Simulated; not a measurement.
Two states of VO

```yaml
crystal:
  lattice:
    - [2.20003, 2.20003, 0.00000]
    - [-2.20003, 2.20003, 0.00000]
    - [0.00000, 0.00000, 4.40005]
  atoms:
    - { symbol: V, position: [0.00000, 0.00000, 0.00000] }
    - { symbol: V, position: [0.50000, 0.50000, 0.50000] }
    - { symbol: O, position: [0.00000, 0.00000, 0.50000] }
    - { symbol: O, position: [0.50000, 0.50000, 0.00000] }
```

Single point with PBE, with U_eff = 6.58 eV on V d (all-electron-ortho-atomic projectors). Cutoff 420 eV, PAW datasets, 8×8×5 Γ-centred k mesh, gaussian filling (width 0.0296 eV).

State A: V1 up, V2 down (collinear spin). State B: V1 up, V2 up (collinear spin).

Problem. Which state is lower, and how do they differ?

Solution. State A is lower by 71.4 meV an atom at zero smearing.

| state | free energy (meV/atom) | largest moment in a small sphere (μB) | net moment (μB/cell) | gap on mesh (eV) | pressure (GPa) | largest force (eV/Å) |
| --- | --- | --- | --- | --- | --- | --- |
| A | 0.0 | 2.32 | 0.00 | 3.30 | 9.4 | 0.00 |
| B | 71.4 | 2.35 | 6.00 | 2.52 | 12.8 | 0.00 |

Origin: a known structure type with other elements, at an estimated volume, so it need not be a known compound. Caveats: an odd or shifted mesh can miss the band edges, so this level's true gap may be smaller; atoms or cell far from equilibrium.

Run times: of two timed runs behind this (inputs of 4 atoms), the shorter took 24 s of wall time and the longer 27 s, on one thread (processor not recorded). The program was a development build.
